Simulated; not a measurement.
## Two states of Co₃W

```
CELL_PARAMETERS angstrom
5.02835 0.00000 0.00000
-0.01915 -4.17273 0.00000
0.00000 0.00000 20.44088
ATOMIC_POSITIONS crystal
Co 0.94850 0.25280 0.46221
Co 0.21766 0.73775 0.41604
Co 0.47827 0.24824 0.46692
Co 0.50384 0.75454 0.54520
Co 0.27071 0.33935 0.56888
Co 0.04242 0.79998 0.53876
W 0.73166 0.32312 0.58417
W 0.74249 0.77953 0.41583
```

Single point with r2SCAN, dipole correction along c with an applied field of 0.099 V/Å. Cutoff 500 eV, PAW datasets, 4×4×1 (shifted by 0, 0.5, 0 steps) k mesh, cold filling (width 0.0287 eV).

State A: Co1 up, Co2 up, Co3 up, Co4 up, Co5 up, Co6 up, W7 down, W8 down (collinear spin). State B: Co1 up, Co2 down, Co3 up, Co4 down, Co5 up, Co6 down, W8 up (collinear spin).

Task: Compare the two self-consistent states.

Result: State A is lower by 52.6 meV an atom at zero smearing.

```
state  free energy (meV/atom)  largest moment in a small sphere (μB)  net moment (μB/cell)  gap on mesh (eV)  pressure (GPa)  largest force (eV/Å)
    A                     0.0                                   1.78                  6.00             metal            -4.1                  3.14
    B                    52.5                                   1.82                  0.51             metal            -4.0                  3.74
```

Origin: a slab in vacuum, so it need not be a known compound. Caveats: the exchange-correlation potential is rough where the density is thin; the k mesh is coarse if the cell is a metal; atoms or cell far from equilibrium; stress is the mean over slab and vacuum.

Timing: of two timed runs behind this (inputs of 8 atoms), the shorter took 4.2 min of wall time and the longer 4.3 min, on 2 threads (processor not recorded). The program was a development build.
